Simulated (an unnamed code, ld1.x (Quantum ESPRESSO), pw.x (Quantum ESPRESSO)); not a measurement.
Se: does the PAW potential hold in the solid?

- Element: Se (Z = 34)
- Generator: ld1.x (Quantum ESPRESSO) 7.5
- Type: PAW
- Functional: LDA (PW92)
- Relativity: scalar-relativistic
- Frozen core: [Ar] 3d10
- Valence charge: 6
- Reference configuration: 4s1.5 4p4.5
- Partial waves: 4s (bound): rcut 1.00, rcutus 1.35 bohr; 4s channel at 2.95 Ry: rcut 1.00, rcutus 1.35 bohr; 4p (bound): rcut 1.40, rcutus 1.75 bohr; 4p channel at 1.75 Ry: rcut 1.40, rcutus 1.75 bohr
- Local potential: all-electron potential smoothed inside 1.60 bohr (lloc = -1)
- Core correction: Bessel-smoothed model core inside 1.05 bohr
- Augmentation charge: PSQ, inside the norm-conserving radii

Crystal test: bcc Se in pw.x 7.5, no spin, 14³ k-points, Fermi–Dirac smearing 0.01 Ry, cutoffs 50/400 Ry. The reference is all-electron LAPW (unnamed code) with the same functional, mesh and smearing; V0 and B0 come from Birch–Murnaghan fits to the pressures at five volumes. Errors are pseudo minus all-electron; Δ is the rms difference of the E(V) curves that follow from these fits, minima aligned, over ±6 % about the mean V0. Mesh and smearing are coarse, so the numbers serve the comparison and aren't converged zero-temperature values; the lattice is a test structure that the element need not adopt.

| V (Å³/atom) | P all-electron (GPa) | P pseudo (GPa) |
| --- | --- | --- |
| 17.869 | 6.41 | -9.16 |
| 18.340 | 3.52 | -10.60 |
| 18.810 | 0.98 | -11.84 |
| 19.280 | -1.24 | -12.91 |
| 19.750 | -3.17 | -13.82 |

All-electron: a0 = 3.363 Å (V0 = 19.01 Å³/atom), B0 = 90.4 GPa.

Pseudopotential: mean pressure error (GPa): -12.97. The pressure does not cross zero within the volumes sampled, so no fit is given. This is a poor potential for the solid. Atomic configuration tests: test run stopped at test 6 of 9 (negative rho).

Q: At the middle volume, how do free energy and pressure move when the wave cutoff is lowered (ecutrho held at 400 Ry)?

A:

| cutoff (Ry) | shift of F (meV/atom) | shift of P (GPa) |
| --- | --- | --- |
| 22 | +72.4 | -2.43 |
| 30 | +21.5 | -0.04 |
| 40 | +8.0 | -0.23 |

The run at the middle volume (104 k-points, 5 iterations) took about 7.2 s on one core of a shared host (Neoverse-V1, 32 threads, 247 GiB, load 24).
